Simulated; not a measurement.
Crystal: PO2, fluorite type, 3 atoms in the cell.

Method: r²SCAN, all-electron LAPW, point nucleus.

k-mesh 12×12×12 Γ-centred; Fermi–Dirac smearing of 0.1 eV; no spin polarisation.

```
V (Å³/atom)   a (Å)  E − E(min) (meV/atom)  P (GPa)
      8.342  4.6431                  18.25    12.67
      8.614  4.6930                   3.23     5.20
      8.886  4.7419                   0.00    -1.24
      9.158  4.7898                   6.92    -6.79
      9.430  4.8368                  22.61   -11.56
```

Fit a third-order Birch–Murnaghan equation of state to the energies.

V₀ = 8.830 Å³/atom (a₀ = 4.732 Å), B₀ = 200 GPa, B₀′ = 3.82.

This cubic structure is a model: it isn't the usual form of the substance at ambient conditions, and such phases are metastable or hypothetical. The k-mesh is modest, so these values aren't fully converged in k.
